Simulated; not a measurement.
## Relaxing aluminium (hcp)

Level of theory: DFT, PBE, plane waves (420 eV) with PAW, scalar-relativistic.

k-point mesh 13×13×7, Fermi-Dirac smearing 0.1 eV, no spin polarisation. Cell and atoms relax.

Starting structure:

```yaml
crystal:
  lattice:
    - [2.863481482, 0.0, 0.0]
    - [-1.431740741, 2.4798477067, 0.0]
    - [0.0, 0.0, 4.6760652602]
  atoms:
    - { symbol: Al, position: [0.3333333333, 0.6666666667, 0.25] }
    - { symbol: Al, position: [0.6666666667, 0.3333333333, 0.75] }
hamiltonian:
  xc: pbe
  pseudopotentials:
    kind: paw
    paw:
      Al: "pseudopotentials/Al.paw"
basis:
  ecutwfc: 420
  fft_grid_basis: typed
kpoints:
  mp_grid: { grid: [13, 13, 7], shift: [0, 0, 0] }
magnetization:
  spin_polarized: false
scf:
  occupations: { method: fermi_dirac, width: 0.1 }
relax:
  max_steps: 60
  f_tol: 0.01
  cell: {}
```

What cell does the relaxation end in?

P6_3/mmc with a = 2.878 Å, c = 4.636 Å (c/a = 1.611); 16.62 Å³ per atom against 16.60 at the start (0.1 %).

How much energy does the relaxation gain?

0.1 meV per atom.

Path of the relaxation (the plane waves are chosen anew near the end, which can shift the energy a little):

```json
{"step": "0", "E − E(final) (meV/atom)": "0.12", "V (Å³/atom)": "16.602", "P (GPa)": "0.09", "max force (eV/Å)": "0.000"}
{"step": "1", "E − E(final) (meV/atom)": "0.11", "V (Å³/atom)": "16.627", "P (GPa)": "-0.02", "max force (eV/Å)": "0.000"}
{"step": "2", "E − E(final) (meV/atom)": "0.05", "V (Å³/atom)": "16.637", "P (GPa)": "-0.07", "max force (eV/Å)": "0.000"}
{"step": "3", "E − E(final) (meV/atom)": "0.02", "V (Å³/atom)": "16.623", "P (GPa)": "0.00", "max force (eV/Å)": "0.000"}
{"step": "4", "E − E(final) (meV/atom)": "0.02", "V (Å³/atom)": "16.623", "P (GPa)": "-0.01", "max force (eV/Å)": "0.000"}
{"step": "5", "E − E(final) (meV/atom)": "0.00", "V (Å³/atom)": "16.623", "P (GPa)": "0.00", "max force (eV/Å)": "0.000"}
```

Timing: the PBE relaxation behind this (2 atoms in its input) took 9.1 s of wall time on one thread of Intel Xeon Platinum 8259CL (Skylake/Cascade Lake). Command: `dft run input.yaml --threads 1 --pin off --max-ram 3584MiB --backend cpu --events-out ev --progress --plain --runs-dir out`. The host was shared with other jobs. The program was a development build.
